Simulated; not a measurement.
Theory: DFT PBE, scalar-relativistic, plane waves, PAW. Plane waves to 420 eV, a 6×6×1 mesh through Γ for the 5-atom cell and 0.02 eV Gaussian smearing; no spin polarisation.

Formation energies are uncorrected and count from the elements' standard states at the same level.

Problem. Give a relaxed trial structure of a two-dimensional wide-gap insulator that holds Si and 1 more element, with a gap near 6.8 eV, a formation energy near −2.93 eV/atom and about 2.6 Å² per atom, in a cell of 5 atoms.

Solution. SiF₄, layer group p4/mmm (No. 61). This is a two-dimensional sheet: the third axis spans vacuum and isn't periodic. Si at height 1.59 Å has 6 F at 1.59–1.80 Å; F at height 0.00 Å has 1 Si at 1.59 Å; F at height 1.59 Å has 2 Si at 1.80 Å.

```yaml
crystal:
  periodic: [true, true, false]
  lattice:
    - [3.60491, 0.00000, 0.00000]
    - [0.00000, 3.60491, 0.00000]
    - [0.00000, 0.00000, 30.02452]
  atoms:
    - { symbol: Si, position: [0.00000, 0.00000, 0.29976] }
    - { symbol: F, position: [0.00000, 0.00000, 0.24664] }
    - { symbol: F, position: [0.00000, 0.00000, 0.35287] }
    - { symbol: F, position: [0.00000, 0.50000, 0.29976] }
    - { symbol: F, position: [0.50000, 0.00000, 0.29976] }
```

* Area per atom: 2.60 Å²
* Thickness between the outermost nuclei: 3.19 Å
* Energy over the elements: −2.932 eV/atom
* Gap on the 6×6×1 mesh of the 5-atom cell: 6.79 eV

The structure comes from a generated guess, relaxed at this level; another structure or a mixture of phases may lie lower. The answer needn't be unique; the calculation gave this one.

Kohn–Sham gaps at this level usually fall short of measured ones. A structure relaxed within its symmetry needn't be a true minimum.

Wall times with 5 atoms in the input, where recorded: PBE single point, 6.6 s; PBE cell relaxation (2 runs), 29 s to 2.3 min each. They ran on one thread of Arm Neoverse V1. Launch command: `dft run input.yaml --threads 1 --pin off --max-ram 2048MiB --backend cpu --events-out ev --progress --plain --runs-dir out`. Each time covers all that its run computed. The hosts were shared, and the program was a development build.
